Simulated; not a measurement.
## A sheet of BSbF2 under strain

A free-standing layer, 4 atoms in a cell of 3.861 × 3.861 Å at 120° (chair type), 3.97 Å between its outer nuclei, built from a prototype, its stability not tested in these runs. The program: PBE+D3(BJ), PAW, 420 eV, 12×12×1 mesh. It is strained by x per cent equally along both axes, atoms relaxed; y is the tensile stress along x per length. The small cell can't ripple, as a free sheet would under compression.

| x (%) | y (N/m) |
| --- | --- |
| -4.0 | -3.11 |
| -2.0 | -1.39 |
| 0.0 | 0.00 |
| 2.0 | 1.11 |
| 4.0 | 2.01 |
| 7.0 | ? |

Problem. Fit y = c1 x + c2 x² to the other rows, give the stiffness, and predict the missing row.

Solution. Least squares on the rows shown. y = 0.6370 x − 0.03441 x². The stiffness C11 + C12 is 100 c1 = 64 N/m. At x = 7.0 the fit asked for gives 2.77 N/m. The run gave 3.01 N/m, so the fit is 0.24 N/m too low, 3.9 % of the span of the series, against an rms of 0.02 N/m on the fitted rows. The row lies outside the fitted range. With a term in x³ added, a fit to the same known rows predicts 3.08 N/m, so most of the miss is curvature that the known rows already hold.

Wall time of the runs with 4 atoms in the input, where recorded: PBE+D3(BJ) relaxation (5 runs), 84 s to 2 min each; PBE+D3(BJ) cell relaxation, 1.8 min. They ran on one thread (processor not recorded). Each time covers all that its run computed. The program was a development build.
